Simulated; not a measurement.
# Calculated 181Ta nuclear quadrupole resonance for TaNO

Cell: a COD entry whose atoms were relaxed with PBE, the cell held.

Space group C2/m (No. 12); a = 12.9862, b = 3.8909, c = 6.7254 Å, β = 107.41°.

| site | Wyckoff | site symmetry | x | y | z |
| --- | --- | --- | --- | --- | --- |
| Ta1 | 4i | m | 0.6028 | 0.0000 | 0.2076 |
| Ta3 | 4i | m | 0.3103 | 0.0000 | 0.1948 |
| N5 | 4i | m | 0.7595 | 0.0000 | 0.1482 |
| N7 | 4i | m | 0.4455 | 0.0000 | 0.1367 |
| O9 | 4i | m | 0.1338 | 0.0000 | 0.2110 |
| O11 | 4i | m | 0.3597 | 0.0000 | 0.4933 |

One atom of each set is listed; the run and its k-mesh use a cell of 12 atoms with edges of 6.78, 6.78, 6.73 Å.

All values are calculated (DFT, PBEsol, plane waves and PAW, scalar-relativistic, 420 eV cutoff, Γ-centred 8×8×5 k-points, Fermi–Dirac smearing 0.02 eV), not measured.

181Ta: I = 7/2, Q = 3170 mb (year-2017 value). Static lattice, zero field.

Sites with a gradient: Ta1 (2 atoms; 3 O at 1.92–1.99 Å, 3 N at 1.95–2.21 Å); Ta3 (2 atoms; 4 N at 1.91–2.21 Å, 2 O at 1.92–2.33 Å).

(1) The simulated spectrum has lines at 44.3, 61.2, 81.0, 95.5, 105.6, 146.9, 222.8 MHz. Sort them into the sets that belong together, and say which site each set most likely comes from.

Results:

(1) For I = 7/2 and η = 0 the lines are |C_Q|/14 times 1, 2 and 3; η shifts the lowest up most. At large η the states mix, and weaker lines appear at sums of the main ones; lines under 5 % of the strongest are left out. Ta1: 44.3, 61.2, 95.5, 105.6 MHz (|C_Q| = 451 MHz, η = 0.35). Ta3: 81.0, 146.9, 222.8 MHz (|C_Q| = 1042 MHz, η = 0.16).

The sites follow from the calculation. Like point charges on the first shell alone (each adding as 1/d³) would give the same order.

Without spin–orbit coupling the gradients at and beside Ta can be off by some per cent, at some sites by more.

Run time: the run behind this (12 atoms in its input) took 13 s on 4 threads of Intel Xeon 6975P-C (Granite Rapids), with a peak memory of 1.1 GiB. The command was `dft run input.yaml --threads 4 --pin off --max-ram 8192MiB --backend cpu --events-out ev --progress --plain --runs-dir out`. The host was shared, so the time is rough. The program was a development build.
